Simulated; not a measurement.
Input and command of a calculation (plane waves; scalar-relativistic PAW potentials unless the input names others):

```yaml
crystal:
  lattice:
    - [2.7389175395, 0.0, 0.0]
    - [0.0, 2.7389175395, 0.0]
    - [0.0, 0.0, 2.9609529663]
  atoms:
    - { symbol: Co, position: [0.5, 0.5, 0.5], spin: 0.7 }
    - { symbol: P, position: [0.0, 0.0, 0.0] }
basis:
  ecutwfc: 420
kpoints:
  mp_grid: { grid: [20, 20, 18], kspacing: 0.3 }
hamiltonian:
  xc: pbe
scf:
  occupations: { method: gaussian, width: 0.1 }
  max_iter: 80
output:
  forces: true
  eigenvalues: true
  stress: true
magnetization:
  spin_polarized: true
```

```bash
dft run input.yaml --threads 1 --pin off --max-ram 2560MiB --backend cpu --events-out ev --progress --plain --runs-dir out
```

Will this input run?

The program refuses it, because of a mesh typed together with a spacing (kpoints.mp_grid.kspacing: not typed → 0.3). Without that key it is accepted.

Abridged log:
```
Error: invalid value for `kpoints.mp_grid.kspacing`: mutually exclusive with `grid` — set one or the other
```